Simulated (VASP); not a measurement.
# CuI: GW band gap, scheme by scheme

CuI, F-43m (no. 216), 2 atoms in the cell. PBE, GW; PAW potentials I_GW, Cu_GW (PBE set).

| GW scheme | Iterations | Frequency points | Quasiparticle gap on the mesh (eV) | Gap of the starting point on the mesh (eV) | Quasiparticle gap at the zone centre (eV) | Starting gap at the zone centre (eV) | Correction of the gap between the band edges on the mesh (eV) | Time (s) |
|---|---|---|---|---|---|---|---|---|
| G0W0 low-scaling | 1 | 12 | 2.09 | 1.11 | 2.09 | 1.11 | 0.98 | 1611 |
| G0W0 | 1 | 96 | 2.12 | 1.11 | 2.12 | 1.11 | 1.01 | 82 |
| evGW | 4 | 96 | 2.76 | 1.11 | 2.76 | 1.11 | 1.65 | 298 |
| QSGW | 5 | 96 | 3.25 | 1.11 | 3.25 | 1.11 | 2.14 | 810 |

Limits: spin-orbit coupling is left out, which can change the gap by several tenths of an eV or more with I; the gaps are those between levels on the mesh, so a band edge that lies off it isn't seen; rows 3, 4: the gap still moves in the last iteration.

## Input of the first row

INCAR.step1:
```
SYSTEM = CuI
ALGO = Normal ; EDIFF = 1E-8
ENCUT = 500 ; GGA = PE
ISMEAR = 0 ; KPAR = 4
LASPH = .TRUE. ; LCHARG = .FALSE.
LREAL = .FALSE. ; LWAVE = .TRUE.
NELM = 150 ; PREC = Accurate
SIGMA = 0.05
```

INCAR.step2, as INCAR.step1 but for:
```
- ALGO = Normal
- NELM = 150
+ ALGO = Exact
+ ISTART = 1
+ LOPTICS = .TRUE.
+ NBANDS = 196
+ NELM = 1
```

INCAR.step3:
```
SYSTEM = CuI
ALGO = G0W0R ; ENCUT = 500
ENCUTGW = 130 ; GGA = PE
ISMEAR = 0 ; ISTART = 1
LASPH = .TRUE. ; LCHARG = .FALSE.
LFOCKSTD = .TRUE. ; LREAL = .FALSE.
LWAVE = .FALSE. ; MAXMEM = 1800
NBANDS = 196 ; NBANDSGW = 13
NOMEGA = 12 ; PREC = Accurate
PRECFOCK = Fast ; SIGMA = 0.05
```

KPOINTS:
```
k-points
0
Gamma
  4 4 4
```

POSCAR:
```
CuI
1.0
    0.0000000000      3.0315000000      3.0315000000
    3.0315000000      0.0000000000      3.0315000000
    3.0315000000      3.0315000000      0.0000000000
I Cu
1 1
Direct
    0.0000000000      0.0000000000      0.0000000000
    0.7500000000      0.7500000000      0.7500000000
```

Commands (each step's output is kept before the next begins):
```
cat potpaw_PBE.64/I_GW/POTCAR potpaw_PBE.64/Cu_GW/POTCAR > POTCAR
cp INCAR.step1 INCAR
mpirun -np 4 vasp_std > vasp.out
cp INCAR.step2 INCAR
mpirun -np 4 vasp_std > vasp.out
cp INCAR.step3 INCAR
mpirun -np 4 vasp_std > vasp.out
```

Changes of the last row against the first:
```
(step 3)
- ALGO = G0W0R
- NBANDSGW = 13
- NOMEGA = 12
- MAXMEM = 1800
- LFOCKSTD = True
+ ALGO = QPGW
+ NBANDSGW = 19
+ NOMEGA = 96
+ NELMGW = 5
+ OMEGAMAX = 20
+ LOPTICS = True
+ LPEAD = True
+ KPAR = 4
```

VASP 6.6.1 took 1611 s on 4 cores (AMD EPYC 7R13 (Zen 3)), a shared host.
